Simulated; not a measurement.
## Equilibrium volume of Rh by functional

```
Rh
1.0
    -1.53523    1.53523    1.53523
     1.53523   -1.53523    1.53523
     1.53523    1.53523   -1.53523
Rh
1
Cartesian
  0.0000 0.0000 0.0000
```

Conventional cell: a = 3.070 Å, b = 3.070 Å, c = 3.070 Å, α = 90.00°, β = 90.00°, γ = 90.00°. Rh (atom 1) is surrounded by 8 Rh at 2.66 Å.

The structure comes from a relaxation in the same program, started in the bcc type, and has space group Im-3m. Whether it is a known phase or the ground state wasn't checked.

Spin polarisation is left out, and whether a magnetic state lies lower isn't shown here.

All-electron LAPW, scalar-relativistic.

Numerical set-up: a Γ-centred 16×16×16 k mesh, Fermi–Dirac smearing of 0.05 eV, basis error target 0.5 meV/atom, no spin polarisation.

With PBE, a Birch–Murnaghan fit over five volumes gives V0 = 14.47 Å³/atom, B0 = 233.4 GPa and B0′ = 5.15. At the listed cell (14.47 Å³/atom) the functionals give these pressures:

| functional | P (GPa) |
| --- | --- |
| PBE | -0.05 |
| LDA | -15.51 |
| PBEsol | -9.92 |
| r²SCAN | -6.02 |

(1) Taking the stiffness at this cell, B = B0 + B0′P = 233.1 GPa, to hold for all functionals, estimate each one's zero-pressure volume for this shape.

(2) A second PBEsol run at V/V(cell) = 1.04 gives -17.57 GPa. Use both PBEsol points to improve its estimate.

(3) A second r²SCAN run at V/V(cell) = 0.96 gives 4.19 GPa. Use both r²SCAN points to improve its estimate.

Results:

(1) Murnaghan's form from the cell, V0 = V (1 − B0′P/B)^(−1/B0′), gives LDA 13.67, PBEsol 13.93, r²SCAN 14.13 Å³/atom, against 14.47 for PBE; in length, LDA -1.9 %, PBEsol -1.3 %, r²SCAN -0.8 % from PBE. Each functional's own stiffness differs, by 20 to 30 % at times, and the shifts of volume are uncertain by as much.

(2) The mean modulus over that step is −ΔP/Δln V = 195 GPa. A Murnaghan curve with the same B0′ through both points has B0 = 266 GPa and V0 = 13.89 Å³/atom, which replaces the first estimate of 13.93.

(3) The mean modulus over that step is −ΔP/Δln V = 250 GPa. A Murnaghan curve with the same B0′ through both points has B0 = 256 GPa and V0 = 14.11 Å³/atom, which confirms the first estimate of 14.13.

Time and hardware: 10 timed runs behind this took 13 to 21 s of wall time each (median 17 s), on one thread of AMD EPYC 7R43 (Zen 3) or Arm Neoverse V1. Launch command: `dft run input.yaml --threads 1 --pin off --max-ram 2048MiB --backend cpu --events-out ev --progress --plain --runs-dir out`. The hosts were shared, so the times are rough. The program was a development build.
